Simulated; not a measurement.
A relaxed cell of ZnCd5Te6 is given with its symmetry left out. The cell was found from a structure generator's guess, not taken from experiment.

These are results of DFT PBE, scalar-relativistic, plane waves, PAW, not measurements. Cutoff 420 eV, Γ-centred mesh, Gaussian smearing, no spin polarisation.

```
Zn Cd Te
1.0
     4.62591    0.00000    0.00000
    -2.31296    4.00616    0.00000
     0.00000    0.00000   22.73012
Zn Cd Te
1 5 6
Direct
  0.33333 0.66667 0.33297
  0.00000 0.00000 0.00326
  0.33333 0.66667 0.83369
  0.66667 0.33333 0.66410
  0.00000 0.00000 0.49453
  0.66667 0.33333 0.17301
  0.33333 0.66667 0.95943
  0.66667 0.33333 0.78985
  0.00000 0.00000 0.62026
  0.33333 0.66667 0.45085
  0.66667 0.33333 0.29904
  0.00000 0.00000 0.12900
```

Energies over the elements count from the elements' standard structures at the same level, with no fitted energy shifts.

Task: Find its symmetry and describe it.

Result: P3m1 (No. 156), with Zn and Cd ordered on zinc blende sites. Conventional cell: a = 4.626 Å, c = 22.730 Å. Zn has 4 Te at 2.68–2.78 Å; around Cd on its first site lie 4 Te at 2.85–2.86 Å; Cd on its second site is surrounded by 4 Te at 2.85–2.86 Å; Te on its first site is surrounded by 4 Cd at 2.85–2.86 Å; 8 more sites not described.

Task: What is its formation energy per atom?

Result: −0.455 eV/atom. It lies below the elements, which doesn't yet make it stable against other compounds or structures.

Task: Is it a metal?

Result: No, the gap on the 12×12×2 mesh is 0.57 eV.

The last run used a 12×12×2 mesh (in the run's order of axes) for its 12-atom cell and Gaussian smearing of 0.02 eV. These runs have no spin–orbit coupling, which can matter for Te. Kohn–Sham gaps at this level usually fall short of measured ones. The missing spin–orbit coupling can work the other way here. The reference form of Te is held partly by dispersion forces, which this level lacks. Symmetry constrained the relaxation, so the result can be a saddle point.

Wall-clock times with 12 atoms in the input, where recorded: PBE single point, 8.2 s; PBE cell relaxation, 81 s. They ran on 4 threads of Intel Xeon Platinum 8375C (Ice Lake). Launch command: `dft run input.yaml --threads 4 --pin off --max-ram 8192MiB --backend cpu --events-out ev --progress --plain --runs-dir out`. This isn't a like-for-like benchmark. The hosts were shared, and the program was a development build.
